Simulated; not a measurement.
## Levels of theory for ScB3N4 (ordering on wurtzite)

All numbers come from an electronic-structure code. The calculation is spin-unpolarised, and the structure need not be a phase that has been made.

The cell is ScB3N4 as one 8-atom ordering (Pm) on the wurtzite lattice (no longer in that coordination); cell and atoms were relaxed with r2SCAN. Space group Pm (No. 6), monoclinic; a = 4.456 Å, b = 2.645 Å, c = 5.535 Å, β = 90.8° in the conventional setting, 8.15 Å³ an atom. B has 3 N at 1.46–1.53 Å; B has 3 N at 1.47 Å; B has 4 N at 1.55–1.61 Å; Sc has 7 N at 2.02–2.64 Å; N has 3 B at 1.46–1.60 Å and 1 Sc at 2.29 Å; N has 2 B at 1.47–1.55 Å and 2 Sc at 2.02 Å; N has 3 B at 1.53–1.61 Å and 2 Sc at 2.64 Å; N has 2 B at 1.47 Å and 2 Sc at 2.07–2.59 Å.

```cif
data_structure
_symmetry_space_group_name_H-M 'Pm'
_symmetry_Int_Tables_number 6
_cell_length_a 4.4562
_cell_length_b 2.6453
_cell_length_c 5.5347
_cell_angle_alpha 90.000
_cell_angle_beta 90.830
_cell_angle_gamma 90.000
_cell_volume 65.24
loop_
_atom_site_label
_atom_site_type_symbol
_atom_site_symmetry_multiplicity
_atom_site_Wyckoff_symbol
_atom_site_fract_x
_atom_site_fract_y
_atom_site_fract_z
_atom_site_occupancy
B1 B 1 a 0.04375 0.00000 0.74057 1
B2 B 1 b 0.89791 0.50000 0.19552 1
B3 B 1 b 0.55519 0.50000 0.83849 1
Sc1 Sc 1 a 0.46644 0.00000 0.37763 1
N1 N 1 a 0.71549 0.00000 0.74154 1
N2 N 1 b 0.57963 0.50000 0.11875 1
N3 N 1 b 0.21640 0.50000 0.73433 1
N4 N 1 a 0.02520 0.00000 0.25316 1
```

On this one geometry the levels give:
```csv
level,k mesh,gap (eV),kind,edges,least direct gap (eV)
r2SCAN,6×10×6,1.09,indirect,"(-0.146, 0, -0.464) → (0.237, -1/2, -0.471)",1.26
HSE06,4×6×4,1.98,indirect,"B → (0.237, -1/2, -0.471)",2.22
PBE0,4×6×4,2.73,indirect,"B → (0.237, -1/2, -0.471)",2.97
```
Wave cutoffs: 420 eV, 500 eV (r2SCAN).
Points off the special ones are mesh points or PBE's searched band edges, reused at the other levels. PBE's own run along the path (0.77 eV) came before the search for the edges and missed one, so it isn't listed.

With HSE06 the valence top lies at B and the conduction bottom at k = (0.237, -1/2, -0.471), 1.98 eV higher; the smallest vertical gap, at B, is 2.22 eV.

Among these functionals the gap stays indirect.

r2SCAN (ground state on 6×8×4): ε∞: a tensor with principal values 5.76, 6.31, 6.98. Born charges, averaged over directions: B +2.15 to +2.48, Sc +3.78, N -2.92 to -2.46 e.

Coordinates of k points refer to the reciprocal vectors of the primitive cell of the runs.

The meshes of the hybrids are coarse, so their gaps aren't converged to the digits shown.

Run times: 7 timed runs behind this (inputs of 8 atoms) took 5 to 77 s of wall time each (median 63 s), on 4 threads of Intel Xeon Platinum 8488C (Sapphire Rapids). Among them: PBE band structure, 5 s; r2SCAN single point, 9.8 s; r2SCAN relaxation, 34 s; PBE relaxation, 63 s; PBE0 single point, 74 s; HSE06 single point, 74 s. Launch command: `dft run input.yaml --threads 4 --pin off --max-ram 6451MiB --backend cpu --events-out ev --progress --plain --runs-dir out`. This isn't a like-for-like benchmark. The hosts were shared, and the program was a development build.
